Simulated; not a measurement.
# Structure search for PrW2I2

These are results of DFT PBE, scalar-relativistic, plane waves, PAW, and for the lanthanide a 4f-in-core norm-conserving potential, in the program, not measurements. All cells share a 660 eV cutoff and Γ-centred k meshes spaced at most about 0.3 Å⁻¹ (about 0.25 or finer for metals, 2π included). No spin polarisation.

Energies over the elements count from the elements' standard structures at the same level, with no fitted energy shifts.

Temperature and zero-point effects are left out. Only the structures computed here compete, so a lower one can exist. No dispersion correction is applied, so the spacing and binding between layers, chains or molecules are poorly described (R3m, I4/mmm), and this can change margins and order among such cells. Spin–orbit coupling, which can matter for I and W, is left out. In R3m, R-3m, I4/mmm an odd number of valence electrons (the lanthanide is held trivalent, its 4f shell in the core) allows no gap without spin; another valence of the lanthanide, a larger cell or a magnetic state could open one. A magnetic state wasn't ruled out in cells without spin, among them R3m, R-3m, I4/mmm. The reference form of I is held partly by dispersion forces, which this level lacks.

Invented guesses were relaxed alike, and ends that match in structure were merged. ΔE counts from the first row. Coordination counts I atoms around Pr and W (those within 1.25 times the shortest such distance or 1.15 times the sum of covalent radii, 1.27 where that leaves under three; a plus sign parts nearer from farther groups; the shortest distance is added where it exceeds 1.18 times the sum of covalent radii). The ends were matched against large subsets of the Crystallography Open Database and the Materials Project, so a missing match doesn't prove that a structure is unreported.

| # | reached from | type and space group | atoms | Å³/atom | coordination | ΔE (meV/atom) | gap on mesh (eV) | in databases |
| --- | --- | --- | --- | --- | --- | --- | --- | --- |
| 1 | random cell | R3m (No. 160) | 5 | 33.0 | Pr 3+1, W 3 | 0 | 0.00 | no match |
| 2 | EuIn2As2 type (R-3m) | R-3m (No. 166) | 5 | 26.2 | Pr 6, W 3 | 116 | 0.00 | no match |
| 3 | CsP2Ru2 type (I4/mmm) | I4/mmm (No. 139) | 5 | 33.5 | Pr 8, W 4 from 4.7 Å | 416 | 0.00 | no match |

The lowest: Space group R3m (No. 160), trigonal, a = 4.340 Å, c = 30.360 Å. Around Pr lie 3 I at 3.31 Å, 6 W at 3.35–3.40 Å, 1 I at 4.10 Å and 6 Pr at 4.34 Å; W on its first site is surrounded by 3 W at 2.51 Å, 3 I at 3.09 Å and 3 Pr at 3.40 Å; W on its second site has 3 W at 2.51 Å, 3 I at 3.13 Å and 3 Pr at 3.35 Å; I on its first site is surrounded by 6 W at 3.09–3.13 Å and 1 Pr at 4.10 Å; around I on its second site lie 3 Pr at 3.31 Å. Its energy over the elements is +0.13 eV/atom. The separate elements lie lower, so it is unstable against them. An observed structure of this formula, if there is one, may be missing.

```
Pr W I
1.0
     2.17017    1.25295   10.12007
    -2.17017    1.25295   10.12007
     0.00000   -2.50590   10.12007
Pr W I
1 2 2
Cartesian
  0.0000 0.0000 0.2158
  0.0000 0.0000 22.7469
  0.0000 0.0000 12.5600
  0.0000 0.0000 4.3208
  0.0000 0.0000 18.2947
```

The second: Space group R-3m (No. 166), trigonal, a = 3.621 Å, c = 34.618 Å. Around Pr lie 6 I at 3.25 Å and 6 Pr at 3.62 Å; around W lie 3 W at 2.53 Å and 3 I at 3.31 Å; I is surrounded by 3 Pr at 3.25 Å, 3 W at 3.31 Å and 6 I at 3.62 Å. Counting I atoms around Pr and W, the first has Pr 3+1, W 3 and the second has Pr 6, W 3. Cells relaxed within their symmetry can be saddle points. Some candidate types were left out of the draw beforehand, so a known form may be missing.

The lanthanide is trivalent by construction, without f bands, f moments or other valences. The reference runs of the other elements, and any phases without the lanthanide, used 420 eV, which shifts energies against them by under 10 meV/atom. The lanthanide's reference is the lowest of its hcp, dhcp and fcc cells.
